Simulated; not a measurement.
**EuAs: couplings from the ferromagnetic state against total energies, calculated with an electronic-structure code**

Space group P-6m2 (No. 187), 2 atoms in the cell of the first input below: a = 3.917 Å, b = 3.917 Å, c = 4.201 Å, α = 90.00°, β = 90.00°, γ = 120.00°.

The structure was started from a prototype and need not be a known phase, relaxed without spin–orbit coupling to zero pressure (pressure 0.0 GPa with this functional, without spin–orbit coupling). Functional: PBEsol+U (Eu 6 eV).

The couplings come from the ferromagnetic state by the force theorem with constrained moments:

```yaml
crystal:
  lattice:
    - [3.9167867324, 0.0, 0.0]
    - [-1.9583933662, 3.3920368114, 0.0]
    - [0.0, 0.0, 4.200683916]
  atoms:
    - { symbol: Eu, position: [0.0, 0.0, 0.0], spin: 7.53 }
    - { symbol: As, position: [0.6666666667, 0.3333333333, 0.5] }
basis:
  ecutwfc: 420
  ecutrho_ratio: 4
kpoints:
  mp_grid: { grid: [10, 10, 8] }
  band_path:
    path:
      - [[0.0, 0.0, 0.0], [0.5, 0.0, 0.0], [0.33333333, 0.33333333, 0.0], [0.0, 0.0, 0.0], [0.0, 0.0, 0.5], [0.5, 0.0, 0.5], [0.33333333, 0.33333333, 0.5], [0.0, 0.0, 0.5]]
      - [[0.5, 0.0, 0.5], [0.5, 0.0, 0.0]]
      - [[0.33333333, 0.33333333, 0.5], [0.33333333, 0.33333333, 0.0]]
    npoints: 6
hamiltonian:
  xc: pbesol
  hubbard: { sites: [{ species: Eu, l: f, u_eff: 6.0 }] }
scf:
  occupations: { method: gaussian, width: 0.05 }
  lower_state_search: "off"
output:
  forces: true
  stress: true
  eigenvalues: true
  populations: true
  hubbard: { sites: [{ species: Eu, l: f }] }
  eigenstates:
    nscf_kmesh: { grid: [10, 10, 8] }
    top_band: c37
    exchange_couplings: { magnetic: [{ site: 0 }], antisymmetric: true }
    magnetocrystalline_anisotropy: {}
magnetization:
  spin_polarized: true
checkpoint:
  read: start.run
  write: ck
  compress: false
  write_wavefunctions: false
  write_every: 100000
```

```bash
dft run input.yaml --threads 4 --pin off --max-ram 9216MiB --backend cpu --events-out ev --progress --plain --runs-dir out
```

start.run is the saved state of an earlier run of the same cell.

Time: 5.3 min on 4 threads of Arm Neoverse V2, on a shared host, peak memory 2.6 GiB.

Couplings between Eu atoms, for E = −Σ(i≠j) J_ij e_i·e_j with unit vectors (each pair counted twice):

```json
{"distance (Å)": "3.917", "neighbours": "6", "J (meV)": "0.864"}
{"distance (Å)": "4.201", "neighbours": "2", "J (meV)": "0.001"}
{"distance (Å)": "5.743", "neighbours": "12", "J (meV)": "-0.400"}
{"distance (Å)": "6.784", "neighbours": "6", "J (meV)": "-0.076"}
{"distance (Å)": "7.834", "neighbours": "6", "J (meV)": "-0.125"}
{"distance (Å)": "7.979", "neighbours": "12", "J (meV)": "-0.047"}
{"distance (Å)": "8.401", "neighbours": "2", "J (meV)": "-0.053"}
{"distance (Å)": "8.889", "neighbours": "12", "J (meV)": "-0.030"}
{"distance (Å)": "9.270", "neighbours": "12", "J (meV)": "0.010"}
{"distance (Å)": "10.363", "neighbours": "12", "J (meV)": "0.004"}
```

30 shells out to 16.4 Å enter the sums below; those further out add 0.29 meV to J(0).

The program gives no ordering temperature for this run: by its own couplings the state isn't the lowest.

At rigid moments, leaving out the upper third of the empty bands moves a coupling by up to 16 % of the largest.

Question: What energy per Eu above the ferromagnet does the model give for the order with wave vector q = (0.000, 0.000, 0.500) in units of the reciprocal cell vectors?

Answer: E(q) − E(0) = Σ J_ij (1 − cos q·R_ij). The shells that add most, as J × Σ(1 − cos): -0.400 × 24.00 at 5.74 Å, -0.047 × 24.00 at 7.98 Å, -0.030 × 24.00 at 8.89 Å, -0.005 × 48.00 at 11.18 Å, 0.010 × 24.00 at 13.20 Å, 0.013 × 24.00 at 16.22 Å, and -0.19 meV from the 24 other shells kept; in all -11.33 meV.

Each order was then solved self-consistently. The input for the first:

```yaml
crystal:
  lattice:
    - [3.9167867324, 0.0, 0.0]
    - [-1.9583933662, 3.3920368114, 0.0]
    - [0.0, 0.0, 8.401367832]
  atoms:
    - { symbol: Eu, position: [1.0, 0.0, 0.0], spin: 6.0 }
    - { symbol: As, position: [0.6666666667, 0.3333333333, 0.25] }
    - { symbol: Eu, position: [1.0, 0.0, 0.5], spin: -6.0 }
    - { symbol: As, position: [0.6666666667, 0.3333333333, 0.75] }
basis:
  ecutwfc: 420
  ecutrho_ratio: 4
kpoints:
  mp_grid: { grid: [8, 8, 4] }
hamiltonian:
  xc: pbesol
  hubbard: { sites: [{ species: Eu, l: f, u_eff: 6.0 }] }
scf:
  occupations: { method: gaussian, width: 0.05 }
  lower_state_search: "off"
output:
  forces: true
  stress: true
  eigenvalues: true
  populations: true
  hubbard: { sites: [{ species: Eu, l: f }] }
  write_density: true
  write_potential: true
  elf: true
  volumetric_format: npy
magnetization:
  spin_polarized: true
checkpoint:
  read: start.run
  write: ck
  compress: false
  write_wavefunctions: false
  write_every: 100000
```

```bash
dft run input.yaml --threads 4 --pin off --max-ram 9216MiB --backend cpu --events-out ev --progress --plain --runs-dir out
```

start.run is the saved state of an earlier run of the same cell.

Time: 9.9 s on 4 threads of Arm Neoverse V2, on a shared host, peak memory 0.63 GiB.

Total energies count from the ferromagnet on the 8×8×8 mesh, or from a ferromagnetic run in the same doubled cell where its mesh isn't the equal of that (spin moment 6.84 μB).

```tsv
order	q	model (meV)	total energies (meV)	largest spin moment (μB)	gap on the mesh (eV)
collinear order in a doubled cell	0.000 0.000 0.500	-11.33	-13.53	6.87	0.00
collinear order in a doubled cell	0.000 0.500 0.000	-0.90	-1.97	6.86	0.00
collinear order in a doubled cell	0.000 0.500 0.500	2.58	0.97	6.86	0.00
```

The model has the sign of the total energies in all 3 rows, and meets their size within a third for 1; the largest miss is 2.20 meV. The ferromagnet's own energy moves by 3.3 meV between the 8×8×8 and 10×10×8 meshes, so misses and differences under that size show the mesh as much as the model. The lowest state tried has q = (0.000, 0.000, 0.500), 13.53 meV under the ferromagnet. The couplings are derived for small turns about the ferromagnet. By its own couplings the ferromagnet isn't the lowest state: J(q) is largest at q = (0.000, 0.000, -0.500).

Caveats: couplings not converged in the mesh; filled bands differ between k-points; no spin-orbit coupling, which matters for these elements; state of the open shells carried from another run; the ferromagnetic state is metallic at this level, and the convergence of the total energies in the k-mesh was not tested; the order found in nature may be another, or none; the upper empty bands still move some couplings by over a tenth of the largest.

The lowest order tried stacks ferromagnetic Eu layers antiparallel along c. In the model, this preference comes mainly from the diagonal interlayer coupling at 5.743 Å (-0.400 meV, 12 neighbours), while the coupling straight along c is almost nil. A plausible reason is superexchange through As: the diagonal Eu–As–Eu path is much more open than the nearly right-angled paths to the closer Eu neighbours. Exchange carried by conduction electrons could contribute as well. The other two orders lie too close to the ferromagnet to be ranked against it.

Spin moments of 6.84 to 6.87 μB point to divalent Eu with a half-filled 4f shell. That leaves As one electron short of a closed p shell, which probably accounts for the metallic state. Known EuAs makes up this shortage by forming As–As pairs, which the relaxed cell, with its single As atom, excludes. The antiparallel stacking therefore belongs to this unpaired structure and can't be carried over to the known compound, where both the carriers and the exchange paths differ.
